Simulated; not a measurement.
# Structure optimisation: manganese, fcc

Method: DFT, RPBE, plane waves (420 eV) with PAW, scalar-relativistic. (PAW data from PBE, frozen cores regenerated.)

k-point mesh 15×15×15, Fermi-Dirac smearing 0.05 eV, starting moments 3.00 μB. Cell and atoms relax.

Starting structure:

```yaml
crystal:
  lattice:
    - [0.0, 1.8043883278, 1.8043883278]
    - [1.8043883278, 0.0, 1.8043883278]
    - [1.8043883278, 1.8043883278, 0.0]
  atoms:
    - { symbol: Mn, position: [0.0, 0.0, 0.0], spin: 3.0 }
hamiltonian:
  xc: rpbe
  pseudopotentials:
    kind: paw
    paw:
      Mn: "pseudopotentials/Mn.paw"
basis:
  ecutwfc: 420
  fft_grid_basis: typed
kpoints:
  mp_grid: { grid: [15, 15, 15], shift: [0, 0, 0] }
magnetization:
  spin_polarized: true
scf:
  occupations: { method: fermi_dirac, width: 0.05 }
relax:
  max_steps: 60
  f_tol: 0.01
  cell: {}
output:
  write_density: true
  write_potential: true
  elf: true
  volumetric_format: npy
```

Q: The pressure at the start is -15.3 GPa. By how much does the volume change?

A: From 11.75 to 10.96 Å³ per atom, -6.7 %. The final cell has a = 3.526 Å.

Q: How much energy does the relaxation gain?

A: 41.3 meV per atom.

Q: Which magnetic state does it end in?

A: non-magnetic.

Run time: the RPBE relaxation behind this took 6.5 s (wall time) on 2 threads of Intel Xeon 6975P-C (Granite Rapids). The host was shared, and the program was a development build.
